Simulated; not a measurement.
Free-standing sheet of Nb₂C (a trial structure of the M2X type), relaxed with PBE+D3(BJ):

```yaml
crystal:
  lattice:
    - [3.09941, 0.00000, 0.00000]
    - [-1.54970, 2.68416, 0.00000]
    - [0.00000, 0.00000, 30.00000]
  periodic: [true, true, false]
  atoms:
    - { symbol: Nb, position: [0.33333, 0.66667, 0.53962] }
    - { symbol: Nb, position: [0.66667, 0.33333, 0.46038] }
    - { symbol: C, position: [0.00000, 0.00000, 0.50000] }
```

Method: DFT PBE+D3(BJ), scalar-relativistic, plane waves, PAW. Settings: cutoff 420 eV, Γ-centred mesh 15×15×1 on the computed 3-atom cell, Gaussian smearing of 0.10 eV; no spin polarisation. No periodic images along c.

For this level, the band gap on the sampled k points is none (metal) and the work function is 4.53 eV.

Problem. What does PBE+D3(BJ) with spin-orbit coupling give at the same atoms (15×15×1 mesh, 420 eV)?

Solution. Band gap on the sampled k points none (metal or semimetal); work function 4.53 eV.

Problem. What does r2SCAN give at the same atoms (15×15×1 mesh, 500 eV)?

Solution. Band gap on the sampled k points none (metal or semimetal); work function 4.61 eV.

Wall times with 3 atoms in the input: r2SCAN single point, 37 s; PBE+D3(BJ) single point, 77 s; PBE+D3(BJ) single point with spin-orbit coupling, 2.2 min. They ran on one thread (processor not recorded). This isn't a like-for-like benchmark. The program was a development build.
